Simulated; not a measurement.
Method: DFT PBE, scalar-relativistic, plane waves, PAW. Settings: cutoff 420 eV, Γ-centred meshes spaced at most about 0.3 Å⁻¹, and about 0.25 Å⁻¹ or finer for metals (2π included), Gaussian smearing. No spin polarisation.

Each guess is relaxed in cell and atoms at zero pressure, on a coarse mesh first where it starts far from rest and then on a converged one. The steps can't lower the symmetry of the start, but it can rise. Energies are static (0 K, no zero-point motion).

Two unrelaxed guesses for HfAl₂N₃:

A.

```
CELL_PARAMETERS angstrom
3.37751 0.00000 0.00000
-1.68875 2.92501 0.00000
0.00000 0.00000 8.27317
ATOMIC_POSITIONS crystal
Hf 0.00000 0.00000 0.00000
Al 0.33333 0.66667 0.66667
Al 0.66667 0.33333 0.33333
N 0.66667 0.33333 0.83333
N 0.00000 0.00000 0.50000
N 0.33333 0.66667 0.16667
```

B.

```
CELL_PARAMETERS angstrom
3.31416 0.00000 0.00000
-1.65708 2.87015 0.00000
0.00000 0.00000 17.18496
ATOMIC_POSITIONS crystal
Hf 0.66667 0.33333 0.91667
Hf 0.33333 0.66667 0.08333
Al 0.66667 0.33333 0.25000
Al 0.66667 0.33333 0.58333
Al 0.33333 0.66667 0.75000
Al 0.33333 0.66667 0.41667
N 0.00000 0.00000 0.66667
N 0.00000 0.00000 0.00000
N 0.00000 0.00000 0.33333
N 0.00000 0.00000 0.83333
N 0.00000 0.00000 0.16667
N 0.00000 0.00000 0.50000
```

Problem. Which guess leads to the lower structure, and by how much?

Solution. A ends lower, by 0.32 eV/atom. A: P-3m1 at 13.6 Å³/atom → P-3m1 at 9.6 Å³/atom; B: P-3m1 at 13.6 Å³/atom → P-3m1 at 10.1 Å³/atom. Counting N atoms around Al and Hf (those within 1.25 times the shortest such distance or 1.15 times the sum of covalent radii), the end of A and the end of B both have Hf 6, Al 6. End of A. Conventional cell: a = 2.980 Å, c = 7.516 Å. Hf has 6 N at 2.26 Å, 6 Hf at 2.98 Å and 6 Al at 3.10 Å; Al has 6 N at 2.05–2.08 Å, 9 Al at 2.91–2.98 Å and 3 Hf at 3.10 Å; around N on a site of symmetry 3m lie 3 Al at 2.05 Å and 3 Hf at 2.26 Å; 1 more site not described. End of B. Conventional cell: a = 2.972 Å, c = 15.788 Å. Around Hf lie 6 N at 2.20–2.25 Å, 6 Hf at 2.97 Å and 3 Al at 3.21 Å; Al on its first site has 6 N at 2.12–2.13 Å, 9 Al at 2.97–3.07 Å and 3 Hf at 3.21 Å; N on a site of symmetry 3m has 6 Al at 2.13–2.14 Å and 2 N at 2.51–2.55 Å; 4 more sites not described.

Ends held by symmetry can be saddle points. Spin–orbit coupling, which can matter for Hf, is left out. A magnetic state wasn't ruled out in cells without spin, among them P-3m1 at 9.6 Å³/atom.
